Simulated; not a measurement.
An input:

```yaml
crystal:
  lattice:
    - [3.2322797444, 0.0, 0.0]
    - [-1.6161398722, 2.7992363708, 0.0]
    - [0.0, 0.0, 5.1149553802]
  atoms:
    - { symbol: Hf, position: [0.3333333333, 0.6666666667, 0.25] }
    - { symbol: Hf, position: [0.6666666667, 0.3333333333, 0.75] }
hamiltonian:
  xc: blyp
  pseudopotentials:
    kind: paw_fr
    paw:
      Hf: "pseudopotentials/Hf.paw"
basis:
  ecutwfc: 420
  fft_grid_basis: typed
kpoints:
  mp_grid: { grid: [11, 11, 6], shift: [0, 0, 0] }
magnetization:
  noncollinear: true
  spin_orbit: true
scf:
  occupations: { method: fermi_dirac, width: 0.1 }
```

Output

```
Engine: dft, x86_64-unknown-linux-gnu
Pseudopotentials: kind: paw_fr
Pseudopotential: Hf, paw_fr, valence charge 26, recommended cutoff 420 eV (normal) 
Functional definition: BLYP
  parameter beta = 0.0042
  parameter a = 0.04918
  parameter b = 0.132
  parameter c = 0.2533
  parameter d = 0.349
  exchange = b88_x(beta = beta)
  correlation = lyp_c(a = a, b = b, c = c, d = d)
non-collinear run that drives no moment, with spin-orbit: no starting moment large enough to seed its density (crystal.atoms[].spin), no starting occupations that ask for one, no magnetisation constraint and no magnetic field, so the semilocal B_xc is pinned to zero
Crystal: 2 atoms, lattice volume = 46.280 Å³
Basis set: ecut = 420 eV, 929 PW (Γ), exchange–correlation on 48×48×72 points (8 copies of the dense FFT grid, shifted against one another)
Bands: 64, of which v1, the nominal top of the filled ones, is band 52 counted from 1 (51 counted from 0)
Symmetry: 24 space group operations + 24 with time reversal
Magnetic group: BNS 194.264 (UNI 1494), of the structure as read, at distance tolerance 3.6e-5 Å
k-points: 64 of 726
Projection manifold: j_resolved (fully-relativistic pseudo-atomic orbitals)
Non-local potential: Hf, projectors of the file, l = 0: 3, l = 1: 4, l = 2: 4, l = 3: 6
PAW form: soft (Blöchl's): semilocal exchange-correlation on the pseudo side does not see the compensation charge
PAW frozen core: Hf, regenerated for the run's functional, and the local potential with it (the file was generated under x = pbe(κ = 0.804, μ = 0.2195149727645171), c = pbe(β = 0.06672455060314922))
PAW one-centre angular grid: Hf, 590 points (default); XC on 96 Gauss nodes
Initial density: superposition of atomic densities (chi_scale 0.1, normalization cell)
Initial wavefunctions: pseudopotential atomic-orbital guess
Functional: x = b88, c = lyp
SCF iter   1: F=—  HF=-31528.003873 eV  |F-HF|=—  |Δ(HF+E_count)|=         —  Δρ=3.11e-2  dr2=5.48e-1  dr2_m=0.00e0 (ungated)  ethr=3.10e-3  |M|=0.00e0 ∫|m|=0.00e0 μB  |m|>n=0.0e0 m-floor=0.0e0 τ_xc=0.0e0  β_m=0.30  ⟨swp⟩=5.2  Hψ=8093  notcnv=0  defer=12
spin=Noncollinear: Kerker preconditioning applied to the charge; magnetization (m_x, m_y, m_z) channels mix plain (no charge-response kernel on spin).
SCF iter   2: F=—  HF=-31527.934327 eV  |F-HF|=—  |Δ(HF+E_count)|=   6.95e-2  Δρ=2.41e-2  dr2=3.36e-1  dr2_m=0.00e0 (ungated)  ethr=1.05e-3  |M|=0.00e0 ∫|m|=0.00e0 μB  |m|>n=0.0e0 m-floor=0.0e0 τ_xc=0.0e0  β_m=0.65  ⟨swp⟩=2.0  Hψ=2609  notcnv=0  defer=68
SCF iter   3: F=—  HF=-31527.873059 eV  |F-HF|=—  |Δ(HF+E_count)|=   6.13e-2  Δρ=9.52e-3  dr2=5.42e-2  dr2_m=0.00e0 (ungated)  ethr=6.45e-4  |M|=0.00e0 ∫|m|=0.00e0 μB  |m|>n=0.0e0 m-floor=0.0e0 τ_xc=0.0e0  β_m=0.57  ⟨swp⟩=3.0  Hψ=3774  notcnv=0  defer=68
SCF iter   4: F=—  HF=-31527.848820 eV  |F-HF|=—  |Δ(HF+E_count)|=   2.42e-2  Δρ=3.10e-3  dr2=2.61e-3  dr2_m=0.00e0 (ungated)  ethr=1.04e-4  |M|=0.00e0 ∫|m|=0.00e0 μB  |m|>n=0.0e0 m-floor=0.0e0 τ_xc=0.0e0  β_m=0.78  ⟨swp⟩=2.0  Hψ=4028  notcnv=0  defer=68
SCF iter   5: F=—  HF=-31527.851036 eV  |F-HF|=—  |Δ(HF+E_count)|=   2.22e-3  Δρ=1.08e-3  dr2=6.16e-4  dr2_m=0.00e0 (ungated)  ethr=5.02e-6  |M|=0.00e0 ∫|m|=0.00e0 μB  |m|>n=0.0e0 m-floor=0.0e0 τ_xc=0.0e0  β_m=0.89  ⟨swp⟩=2.0  Hψ=3701  notcnv=0  defer=68
SCF iter   6: F=—  HF=-31527.851178 eV  |F-HF|=—  |Δ(HF+E_count)|=   1.42e-4  Δρ=2.12e-4  dr2=1.86e-5  dr2_m=0.00e0 (ungated)  ethr=1.18e-6  |M|=0.00e0 ∫|m|=0.00e0 μB  |m|>n=0.0e0 m-floor=0.0e0 τ_xc=0.0e0  β_m=0.95  ⟨swp⟩=2.0  Hψ=3682  notcnv=0  defer=68
SCF iter   7: F=—  HF=-31527.851195 eV  |F-HF|=—  |Δ(HF+E_count)|=   1.69e-5  Δρ=6.31e-5  dr2=1.85e-6  dr2_m=0.00e0 (ungated)  ethr=3.59e-8  |M|=0.00e0 ∫|m|=0.00e0 μB  |m|>n=0.0e0 m-floor=0.0e0 τ_xc=0.0e0  β_m=0.97  ⟨swp⟩=2.1  Hψ=3728  notcnv=0  defer=68
SCF iter   8: F=-31527.851196 eV  HF=-31527.851196 eV  |F-HF|=4.55e-8  |Δ(HF+E_count)|=   1.13e-6  Δρ=1.32e-5  dr2=6.67e-8  dr2_m=0.00e0 (ungated)  ethr=1.92e-10  |M|=0.00e0 ∫|m|=0.00e0 μB  |m|>n=0.0e0 m-floor=0.0e0 τ_xc=0.0e0  ⟨swp⟩=2.8  Hψ=6758  notcnv=0
SCF 1 converged in 8 iterations: F = -31527.851196 eV  dr2 = 6.67e-8
SCF converged after 8 iterations
Magnetization: |M| = 0.0000 μB,  M = (+0.0000, +0.0000, +0.0000) μB
Absolute magnetization: 0.0000 μB (∫|m|)
  site 0: m = (+0.0000, +0.0000, +0.0000) μB, |m| = 0.0000 μB  (R = 1.31 Å)
  site 1: m = (+0.0000, +0.0000, +0.0000) μB, |m| = 0.0000 μB  (R = 1.31 Å)
Free energy (F): -31527.851196 eV
Harris-Foulkes:  -31527.851196 eV  (|F-HF|=4.55e-8)
Internal energy: -31527.789054 eV  (E = F + TS)
E sigma→0 (E₀):  -31527.820125 eV
Entropy (-TS):   -0.062142 eV (-31.071 meV/atom)
Fermi energy:    19.620489 eV
--- Per-component energies (eV) ---
  E_band       = 53.725522
  E_kinetic    = 848.206374
  E_local      = -10322.074986  (includes V_loc(G=0)·N_el)
  E_nonlocal   = -2494.864914
  E_hartree    = 4846.343207
  E_xc         = -593.741023
  E_vxc        = -522.179932  (∫ρ·V_xc dr)
  E_paw        = -13947.411631  (= ΣΔE_a)
  E_vpaw       = 2851.961815  (= ΣTr[D̂ρ^β])
  E_aug_tail   = -0.000003  (compensation charges beyond the density's cutoff)
  E_ewald      = -9864.383058
  E_core_change = 0.136980  (= ΣΔE_core)
  E_smearing   = -0.062142  (= −TS)
  E_closure    = 0.000000  (closes the sum)
  Σ components = -31527.851196   (vs F -31527.851196, Δ=0.00e0)
```

Timing: a run of the calculation behind this (2 atoms in its input) needed 4.9 s on 4 threads (processor not recorded). The program was a development build.
